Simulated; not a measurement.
## An O vacancy in corundum Al2O3, 119 atoms, charge 0

All numbers come from an electronic-structure code (PAW, plane waves, no spin–orbit coupling) at the single k point (¼, ¼, ¼) without its symmetry partners. The atoms were relaxed with PBEsol in a fixed cell; other functionals are single points on those atoms unless said otherwise. The valence top and gap of the host come from its small cell on a dense mesh, with the band extrema sought between the mesh points, lined up by the mean potential, PBEsol gap 6.03 eV, HSE06 gap 7.99 eV.

Relaxed structure:

```xyz
119
Lattice="9.5479 0.0000 0.0000 -4.7739 8.2687 0.0000 0.0000 0.0000 13.0136" Properties=species:S:1:pos:R:3 pbc="T T T"
Al    2.3851    1.3796    2.4114
Al   -0.0017    5.5140    2.4104
Al    7.1574    1.3817    2.4127
Al    4.7712    5.5110    2.4129
Al    0.0003    2.7563    0.2409
Al   -2.3879    6.8905    0.2433
Al    4.7718    2.7566    0.2428
Al    2.3870    6.8902    0.2422
Al   -0.0037    2.7576    4.0933
Al   -2.3884    6.8942    4.0908
Al    4.7707    2.7530    4.1100
Al    2.3818    6.8955    4.0909
Al   -0.0038    2.7544    6.7495
Al   -2.3852    6.8916    6.7481
Al    4.7242    2.8316    6.8059
Al    2.3815    6.8921    6.7465
Al    9.5419    0.0038    4.5801
Al    7.1597    4.1361    4.5793
Al    4.7717    0.0072    4.5841
Al    2.3817    4.1366    4.5782
Al    9.5460    0.0004    1.9231
Al    7.1587    4.1356    1.9237
Al    4.7717    0.0015    1.9252
Al    2.3861    4.1338    1.9236
Al    9.5456    0.0035    8.4313
Al   -2.3852    4.1316    8.4329
Al   -0.0018    8.2659    8.4297
Al    2.4731    4.1303    8.3746
Al    0.0016    0.0015   11.0891
Al   -2.3824    4.1337   11.0893
Al    0.0009    8.2676   11.0864
Al    2.3837    4.1312   11.0698
Al    2.3857    1.3768    8.9181
Al    0.0181    5.4968    8.9197
Al    7.1583    1.3775    8.9179
Al    4.7810    5.5222    8.9247
Al    2.3845    1.3776    6.2613
Al   -0.0016    5.5113    6.2617
Al    7.1354    1.3874    6.2600
Al    4.7765    5.5240    6.2548
Al    2.3871    1.3785   12.7679
Al    0.0026    5.5126   12.7668
Al    7.1607    1.3784   12.7690
Al    4.7721    5.5107   12.7667
Al    0.0050    2.7591   10.5953
Al   -2.3825    6.8887   10.5995
Al    4.7765    2.7541   10.6011
Al    2.3867    6.8919   10.5995
O     1.4563    0.0016    3.2520
O    -0.9295    4.1365    3.2525
O     6.2311    0.0031    3.2519
O     3.8448    4.1335    3.2556
O     3.1156    0.1138    1.0838
O     0.7295    4.2491    1.0830
O     7.8893    0.1141    1.0836
O     5.5024    4.2484    1.0828
O     8.8143    1.2656    3.2523
O     6.4290    5.4015    3.2528
O     4.0394    1.2660    3.2537
O     1.6557    5.4009    3.2532
O     1.6526    2.8713    3.2511
O    -0.7314    7.0053    3.2529
O     6.4267    2.8736    3.2553
O     4.0407    7.0043    3.2544
O     0.9256    1.3782    1.0827
O    -1.4609    5.5127    1.0828
O     5.6997    1.3794    1.0834
O     3.3129    5.5121    1.0836
O     1.6522    0.1079    7.5897
O    -0.7308    4.2463    7.5894
O     6.4276    0.1135    7.5896
O     0.7254    1.4923    5.4209
O    -1.6620    5.6273    5.4241
O     5.4903    1.5005    5.4220
O     3.1163    5.6224    5.4287
O    -1.4666    2.7582    5.4223
O    -3.8485    6.8959    5.4213
O     3.3017    2.7627    5.4229
O     0.9246    6.8909    5.4193
O    -0.7306    1.4921   11.9271
O    -3.1173    5.6246   11.9256
O     4.0451    1.4899   11.9288
O     1.6597    5.6254   11.9241
O     7.8898    2.8692    9.7602
O    -4.0405    7.0070    9.7581
O     3.1264    2.8638    9.7563
O     0.7326    7.0008    9.7569
O     3.1156    2.6427    1.0833
O     0.7296    6.7779    1.0830
O     7.8897    2.6438    1.0834
O     5.5023    6.7766    1.0831
O     3.8408    1.3747    7.5920
O     1.4691    5.5074    7.5844
O     8.6127    1.3789    7.5903
O     6.2213    5.5039    7.5912
O     1.6548    2.6367    7.5872
O    -0.7278    6.7717    7.5890
O     6.4191    2.6494    7.5945
O     4.0409    6.7632    7.5877
O     0.7248    4.0215    5.4189
O    -1.6604    8.1552    5.4212
O     5.4956    4.0327    5.4231
O     3.1113    8.1571    5.4234
O     1.4615    2.7545   11.9260
O    -0.9261    6.8896   11.9275
O     6.2343    2.7573   11.9267
O     3.8480    6.8911   11.9269
O    -1.4594    8.2664    9.7585
O     0.9390    4.1283    9.7571
O     3.3151    8.2662    9.7552
O     5.6958    4.1332    9.7508
O     0.7296    1.2628    9.7580
O    -1.6544    5.3962    9.7558
O     5.5051    1.2615    9.7604
O     3.1295    5.3987    9.7556
O    -0.7280    4.0208   11.9277
O    -3.1158    8.1538   11.9278
O     4.0423    4.0196   11.9243
O     1.6579    8.1550   11.9270
```

Chemical potentials μ are those of reference phases of the elements at zero temperature by the same functional (the usual solids, diamond for C, grey Sn, and the molecules H2, N2, O2, F2, Cl2, Br2 and S8).

| functional | E(defect) − E(host) − Σ nμ + q·E_VBM (eV) | monopole (eV) | alignment (eV) | formation energy at E_F = VBM (eV) | moment (μB) | wall time, shared host |
| --- | --- | --- | --- | --- | --- | --- |
| PBEsol | 6.96 | 0.00 | 0.00 | 6.96 | 0 (no spin) | 31 s on NVIDIA H100 (relaxation) |
| HSE06 | 7.19 | 0.00 | 0.00 | 7.19 | 0 (no spin) | 2.3 min on NVIDIA H100 |

HSE06 one-electron levels near the gap (the ten most localised at most), from the host's valence top:

```csv
level (eV),spin,filling,atoms sharing it,element of the atom with most weight
-0.19,both,2.00,65.0,spread
-0.17,both,2.00,65.5,spread
-0.09,both,2.00,69.7,spread
2.96,both,2.00,8.8,Al
```

All elements are taken at their own reference at once; growth conditions shift these energies, within the limits that competing phases set.

One k point and a cell of this size can leave errors of several tenths of an eV in such numbers.
